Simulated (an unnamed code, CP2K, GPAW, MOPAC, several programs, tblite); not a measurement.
# Many methods on one cell: BeCd3S4 (ordering on zincblende)

BeCd3S4 as one 8-atom ordering (P-43m) on the zincblende lattice, relaxed with r2SCAN in the unnamed code, was computed with several methods. Space group P-43m (No. 215), cubic; conventional cell a = 5.616 Å, 22.14 Å³ an atom. Around Be lie 4 S at 2.16 Å; around S lie 1 Be at 2.16 Å and 3 Cd at 2.54 Å; around Cd lie 4 S at 2.54 Å. Simulation only: spin-unpolarised, and no claim that this is the phase found in nature.

```cif
data_structure
_symmetry_space_group_name_H-M 'P-43m'
_symmetry_Int_Tables_number 215
_cell_length_a 5.6160
_cell_length_b 5.6160
_cell_length_c 5.6160
_cell_angle_alpha 90.000
_cell_angle_beta 90.000
_cell_angle_gamma 90.000
_cell_volume 177.13
loop_
_atom_site_label
_atom_site_type_symbol
_atom_site_symmetry_multiplicity
_atom_site_Wyckoff_symbol
_atom_site_fract_x
_atom_site_fract_y
_atom_site_fract_z
_atom_site_occupancy
Be1 Be 1 a 0.00000 0.00000 0.00000 1
S1 S 4 e 0.22163 0.22163 0.22163 1
Cd1 Cd 3 c 0.50000 0.50000 0.00000 1
```

Gaps and times are for a single point on this cell; volume and bulk modulus come from each method's own relaxation or energy curve at fixed shape, which is too stiff where a cell has free coordinates or axes. Times are rough, from shared hosts (Arm Neoverse V2), and each method has its own mesh and cell size. A dagger marks a closed or tiny gap in a crystal that DFT finds insulating: a failure of the method or a wrong SCF state. A double dagger marks a value from a curve with shape and coordinates held. PM6 (MOPAC), PM7 (MOPAC), GFN1-xTB (tblite), GFN2-xTB (tblite) treat a cluster of cells at its zone centre, which samples few k points: where these miss a band edge, the gap comes out too large for that reason alone. Gaps from k meshes are read at a limited set of points (mesh, symmetry points, PBE's band edges), so each method's own least gap may be somewhat smaller. xTB and the PM methods were fitted mostly to molecules, and can miss a solid's gap by electronvolts. Minimal bases can be far off for gaps. GLLB-SC's gap includes the derivative discontinuity. d marks a direct gap, i an indirect one (no mark: not told apart), a dash a value that wasn't computed or didn't pass its checks.

| method | kind | gap (eV) | own volume (Å³/atom) | bulk modulus (GPa) | atoms computed | processor time |
| --- | --- | --- | --- | --- | --- | --- |
| light PBE (260 eV, its own mesh) | light plane-wave | 1.73 i | – | – | 8 | 2.2 s |
| GFN1-xTB (tblite) | tight binding | 0.00† | 23.08‡ | 53‡ | 64 | – |
| GFN2-xTB (tblite) | tight binding | 1.30 | 22.89‡ | 42‡ | 64 | – |
| PM7 (MOPAC) | semi-empirical | 6.78 | 22.63‡ | 130‡ | 64 | – |
| PBE | semilocal | 1.73 i | 22.55 | 62‡ | 8 | 9.3 s |
| PBE/SZV (CP2K) | small basis | 1.49 i | – | – | 8 | – |
| r2SCAN | semilocal | 2.17 i | 22.14 | 69‡ | 8 | 20 s |
| PBE/DZVP (CP2K) | small basis | 1.70 i | – | – | 8 | – |
| GLLB-SC (GPAW) | model potential | 3.18 | – | – | 8 | – |
| PM6 (MOPAC) | semi-empirical | 2.72 | – | – | 64 | – |

Against r2SCAN (2.17 eV) and with closed or daggered gaps left aside, the nearest gap at the points sampled is that of light PBE (260 eV, its own mesh) (-0.44 eV) and the farthest that of PM7 (MOPAC) (+4.61 eV). r2SCAN is only a yardstick of convenience: semilocal gaps usually lie below measured ones, which GLLB-SC and hybrids aim to mend.

Volumes against r2SCAN's: PBE +1.8 %.

Spin-orbit coupling is left out.
